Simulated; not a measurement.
Theory: DFT PBE, scalar-relativistic, plane waves, PAW. Several structures of Zr₃MoS were relaxed, and the powder pattern of one of them was computed from 10° to 70° in 2θ (λ = 1.5406 Å; lines under 1 % are left out).

Cu Kα1 powder pattern (kinematic, no thermal factors).
2θ (°) (relative intensity): 18.63 (2), 26.46 (4), 32.56 (100), 37.77 (71), 46.71 (1), 54.49 (48), 64.93 (40), 68.21 (16)

Question: Which structure gives it?
A.

```
Zr Mo S
1.0
     3.52224    0.00000    0.00000
     0.00000    3.52224    0.00000
     0.00000    0.00000    8.12568
Zr Mo S
3 1 1
Cartesian
  0.0000 0.0000 5.5793
  0.0000 0.0000 2.5463
  1.7611 1.7611 0.0000
  1.7611 1.7611 4.0628
  0.0000 0.0000 0.0000
```

B.

```
Zr Mo S
1.0
     3.48130    0.00000    0.00000
     0.00000    3.48130    0.00000
     0.00000    0.00000    8.37203
Zr Mo S
3 1 1
Direct
  0.00000 0.00000 0.32542
  0.00000 0.00000 0.69409
  0.50000 0.50000 0.94847
  0.50000 0.50000 0.51087
  0.00000 0.00000 0.02116
```

C.

```
Zr Mo S
1.0
     4.75918    0.00000    0.00000
     0.00000    4.75918    0.00000
     0.00000    0.00000    4.75918
Zr Mo S
3 1 1
Direct
  0.50000 0.50000 0.00000
  0.00000 0.50000 0.50000
  0.50000 0.00000 0.50000
  0.00000 0.00000 0.00000
  0.50000 0.50000 0.50000
```

Answer: C. Its strongest line, at 2θ = 32.56°, has d = λ/(2 sin θ) = 2.748 Å and is the (1 1 1) reflection of the conventional Pm-3m cell with a = 4.759 Å. The others have their strongest lines at 33.6° (A); 33.5° (B).

The cells needn't be stable.
